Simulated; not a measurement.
The calculation used an electronic-structure code, DFT PBE, scalar-relativistic, plane waves, PAW. Settings: cutoff 420 eV, Γ-centred meshes spaced at most about 0.3 Å⁻¹, and about 0.25 Å⁻¹ or finer for metals (2π included), Gaussian smearing. No spin polarisation.

Temperature and zero-point effects are left out.

Two forms of Al4Sn3 were relaxed alike.

A.

```xyz
7
Lattice="3.4595 -5.9172 0.0000 3.4595 5.9172 0.0000 0.0000 0.0000 3.9250" Properties=species:S:1:pos:R:3 pbc="T T T"
Al    3.4595   -1.4933    1.9625
Al    4.8324    0.0000    0.0000
Al    3.4595    1.4933    1.9625
Al    2.0866    0.0000    0.0000
Sn    1.7298    2.9586    0.0000
Sn    0.0000    0.0000    1.9625
Sn    1.7298   -2.9586    0.0000
```

B.

```xyz
7
Lattice="1.6182 0.9343 17.1110 -1.6182 0.9343 17.1110 0.0000 -1.8686 17.1110" Properties=species:S:1:pos:R:3 pbc="T T T"
Al    0.0000    0.0000   22.5619
Al    0.0000    0.0000    7.5219
Al    0.0000    0.0000   43.8110
Al    0.0000    0.0000   28.7710
Sn    0.0000    0.0000    0.0000
Sn    0.0000    0.0000   37.2463
Sn    0.0000    0.0000   14.0866
```

Question: Which form is favoured at zero pressure, and by what margin per atom?

Answer: B is lower, by 27 meV/atom. A has space group Cmmm (No. 65), 23.0 Å³/atom and no gap on its mesh; B has Al and Sn ordered on fcc sites, space group R-3m (No. 166), 22.2 Å³/atom and no gap. Counting all near atoms (those within 1.25 times the shortest distance at each site; a plus sign parts nearer from farther groups; a slash parts the counts of unlike sites), A has Al 9, Sn 4/6+2 and B has Al 12/6+6, Sn 12. The denser one is the lower, and pressure would at first widen the difference. Even the lower one lies +0.14 eV/atom against the reference forms of the elements (uncorrected), so neither is stable at this level. In A, Al on a site of symmetry m2m has 5 Al at 2.82–2.99 Å and 4 Sn at 3.00 Å; Al on a site of symmetry 2mm is surrounded by 5 Al at 2.75–2.82 Å and 4 Sn at 2.86–2.98 Å; around Sn on a site of symmetry 2/m lie 6 Al at 2.98–3.00 Å and 2 Sn at 3.46 Å; 1 more site not described. In B, around Al on its first site lie 3 Al at 2.79 Å, 3 Sn at 3.06 Å and 6 Al at 3.24 Å; around Al on its second site lie 6 Al at 2.79 Å and 6 Al at 3.24 Å; Sn on a site of symmetry -3m is surrounded by 6 Sn at 3.24 Å and 6 Sn at 3.56 Å; 1 more site not described. Both come from invented guesses.

The k mesh leaves some 4 meV/atom of noise in the energy of each metallic cell. Cells relaxed within their symmetry can be saddle points.
